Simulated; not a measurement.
The calculation used an electronic-structure code, DFT PBE, scalar-relativistic, plane waves, PAW. All cells share a 420 eV cutoff and Γ-centred k meshes spaced at most about 0.3 Å⁻¹ (about 0.25 or finer for metals, 2π included). No spin polarisation.

Temperature and zero-point effects are left out.

Compare these two cells of Ge2Sb2S, each relaxed at this level.

A.

```yaml
crystal:
  lattice:
    - [7.74217, 0.00000, 0.00000]
    - [0.00000, 7.74217, 0.00000]
    - [0.00000, 0.00000, 4.24245]
  atoms:
    - { symbol: Ge, position: [0.61341, 0.11341, 0.50000] }
    - { symbol: Ge, position: [0.38659, 0.88659, 0.50000] }
    - { symbol: Ge, position: [0.11341, 0.38659, 0.50000] }
    - { symbol: Ge, position: [0.88659, 0.61341, 0.50000] }
    - { symbol: Sb, position: [0.21901, 0.71901, 0.00000] }
    - { symbol: Sb, position: [0.78099, 0.28099, 0.00000] }
    - { symbol: Sb, position: [0.71901, 0.78099, 0.00000] }
    - { symbol: Sb, position: [0.28099, 0.21901, 0.00000] }
    - { symbol: S, position: [0.00000, 0.00000, 0.00000] }
    - { symbol: S, position: [0.50000, 0.50000, 0.00000] }
```

B.

```yaml
crystal:
  lattice:
    - [3.95059, 0.00000, 0.00000]
    - [-1.97530, 3.42131, 0.00000]
    - [0.00000, 0.00000, 8.76820]
  atoms:
    - { symbol: Ge, position: [0.33333, 0.66667, 0.17835] }
    - { symbol: Ge, position: [0.66667, 0.33333, 0.82165] }
    - { symbol: Sb, position: [0.33333, 0.66667, 0.61958] }
    - { symbol: Sb, position: [0.66667, 0.33333, 0.38042] }
    - { symbol: S, position: [0.00000, 0.00000, 0.00000] }
```

**Question.** Which is lower in energy, and by how much?

**Answer.** B is lower, by 123 meV/atom. A has space group P4/mbm (No. 127), 25.4 Å³/atom and no gap on its mesh; B has space group P-3m1 (No. 164), 23.7 Å³/atom and no gap. Counting Ge or Sb atoms around S (for each partner element, those within 1.25 times its shortest distance or 1.15 times the sum of covalent radii, where it is the nearest in units of that sum or under 1.3; the shortest distance is added where it exceeds 1.18 times the sum of covalent radii), A has S 4 and B has S 6 from 2.8 Å. A holds Ge–Ge pairs (shortest 2.48 Å); in B the shortest Ge–Ge distance is 3.87 Å. The denser one is the lower, and pressure would at first widen the difference. Even the lower one lies +0.14 eV/atom against the reference forms of the elements (uncorrected), so neither is stable at this level. In A, Ge has 1 Ge at 2.48 Å and 2 Sb at 2.80 Å; Sb is surrounded by 2 S at 2.76 Å and 2 Ge at 2.80 Å; S has 4 Sb at 2.76 Å. In B, Ge is surrounded by 3 S at 2.77 Å and 3 Sb at 2.89 Å; Sb is surrounded by 3 Ge at 2.89 Å and 3 Sb at 3.10 Å; around S lie 6 Ge at 2.77 Å. Both come from invented guesses.

Spin–orbit coupling, which can matter for Sb, is left out. The zero gap of P-3m1 may come from the functional, which often closes small gaps. Cells relaxed within their symmetry can be saddle points.
